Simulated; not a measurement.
input.yaml

```yaml
crystal:
  lattice:
    - [2.618726466, 0.0, 0.0]
    - [-1.309363233, 2.2678836451, 0.0]
    - [0.0, 0.0, 4.8388970662]
  atoms:
    - { symbol: Zn, position: [0.3333333333, 0.6666666667, 0.25] }
    - { symbol: Zn, position: [0.6666666667, 0.3333333333, 0.75] }
hamiltonian:
  xc: r2scan
  pseudopotentials:
    kind: paw
    paw:
      Zn: "pseudopotentials/Zn.paw"
basis:
  ecutwfc: 500
  fft_grid_basis: typed
kpoints:
  mp_grid: { grid: [23, 23, 11], shift: [0, 0, 0] }
magnetization:
  spin_polarized: false
scf:
  occupations: { method: fermi_dirac, width: 0.1 }
```

Output

```
Engine: dft, x86_64-unknown-linux-gnu
Pseudopotentials: kind: paw
Pseudopotential: Zn, paw, valence charge 12, recommended cutoff 500 eV (meta_gga) 
Functional definition: r2SCAN
  parameter k0 = 0.174
  parameter k1 = 0.065
  parameter a1 = 4.9479
  exchange = r2scan_x(k0 = k0, k1 = k1, a1 = a1)
  correlation = r2scan_c
Crystal: 2 atoms, lattice volume = 28.738 Å³
Basis set: ecut = 500 eV, 737 PW (Γ), exchange–correlation on 80×80×144 points (64 copies of the dense FFT grid, shifted against one another)
Bands: 16, of which v1, the nominal top of the filled ones, is band 12 counted from 1 (11 counted from 0)
Symmetry: 24 space group operations
Space group: P63/mmc (ITA 194), of the structure as read, at distance tolerance 3.1e-5 Å
k-points: 336 of 5819
Non-local potential: Zn, projectors of the file, l = 0: 2, l = 1: 2, l = 2: 3, l = 3: 1
PAW form: soft (Blöchl's): semilocal exchange-correlation on the pseudo side does not see the compensation charge
PAW frozen core: Zn, regenerated for the run's functional (the file was generated under x = pbe(κ = 0.804, μ = 0.2195149727645171), c = pbe(β = 0.06672455060314922))
PAW one-centre angular grid: Zn, 590 points (default); XC on 261 of its mesh's 2673 points in the sphere
Initial density: superposition of atomic densities (neutral atoms: chi_scale 0, normalization atom), corrected by the library's trained network
Initial wavefunctions: pseudopotential atomic-orbital guess
Functional: x = r2scan, c = r2scan; τ floored in thin density (d = 2e-4 eV/Å³)
SCF iter   1: F=—  HF=-6651.361177 eV  |F-HF|=—  |Δ(HF+E_count)|=         —  Δρ=2.30e-2  dr2=7.39e-2  dr2_τ=2.46e-3  ethr=1.77e-3  ⟨swp⟩=5.1  Hψ=27818  notcnv=0
SCF iter   2: F=—  HF=-6651.349236 eV  |F-HF|=—  |Δ(HF+E_count)|=   1.19e-2  Δρ=1.28e-3  dr2=2.17e-4  dr2_τ=3.37e-4  ethr=3.08e-4  ⟨swp⟩=2.1  Hψ=13401  notcnv=0
SCF iter   3: F=—  HF=-6651.346115 eV  |F-HF|=—  |Δ(HF+E_count)|=   3.12e-3  Δρ=2.78e-3  dr2=1.13e-3  dr2_τ=2.93e-6  ethr=9.03e-7  ⟨swp⟩=3.3  Hψ=12818  notcnv=0
SCF iter   4: F=—  HF=-6651.345689 eV  |F-HF|=—  |Δ(HF+E_count)|=   4.26e-4  Δρ=2.12e-4  dr2=4.60e-6  dr2_τ=1.65e-7  ethr=9.03e-7  ⟨swp⟩=2.0  Hψ=9432  notcnv=0
SCF iter   5: F=—  HF=-6651.345703 eV  |F-HF|=—  |Δ(HF+E_count)|=   1.41e-5  Δρ=5.17e-5  dr2=4.32e-7  dr2_τ=4.02e-9  ethr=1.92e-8  ⟨swp⟩=2.0  Hψ=9507  notcnv=0
SCF iter   6: F=-6651.345704 eV  HF=-6651.345704 eV  |F-HF|=1.16e-9  |Δ(HF+E_count)|=   1.30e-6  Δρ=1.79e-5  dr2=4.42e-8  dr2_τ=1.87e-10  ethr=4.17e-10  ⟨swp⟩=3.4  Hψ=15649  notcnv=0
SCF 1 converged in 6 iterations: F = -6651.345704 eV  dr2 = 4.42e-8
SCF converged after 6 iterations
Free energy (F): -6651.345704 eV
Harris-Foulkes:  -6651.345704 eV  (|F-HF|=1.16e-9)
Internal energy: -6651.332127 eV  (E = F + TS)
E sigma→0 (E₀):  -6651.338915 eV
Entropy (-TS):   -0.013577 eV (-6.789 meV/atom)
Fermi energy:    11.789616 eV
--- Per-component energies (eV) ---
  E_band       = 104.685935
  E_kinetic    = 261.674904
  E_local      = -3007.971100  (includes V_loc(G=0)·N_el)
  E_nonlocal   = 1226.818816
  E_hartree    = 1267.237844
  E_xc         = -249.680385
  E_vxc        = -110.316546  (∫ρ·V_xc dr)
  E_paw        = -3691.625880  (= ΣΔE_a)
  E_vpaw       = -806.421239  (= ΣTr[D̂ρ^β])
  E_aug_tail   = -0.000092  (compensation charges beyond the density's cutoff)
  E_vtau       = 6.438170  (kinetic-family band-sum trace: ∫τ·v_τ [+ j·A + Jᵃ·Aᵃ] dr)
  E_ewald      = -2457.420996
  E_core_change = -0.365237  (= ΣΔE_core)
  E_smearing   = -0.013577  (= −TS)
  E_closure    = -0.000000  (closes the sum)
  Σ components = -6651.345704   (vs F -6651.345704, Δ=0.00e0)
```

Time and hardware: the run behind this (2 atoms in its input) took 21 s on one thread (processor not recorded). The program was a development build.
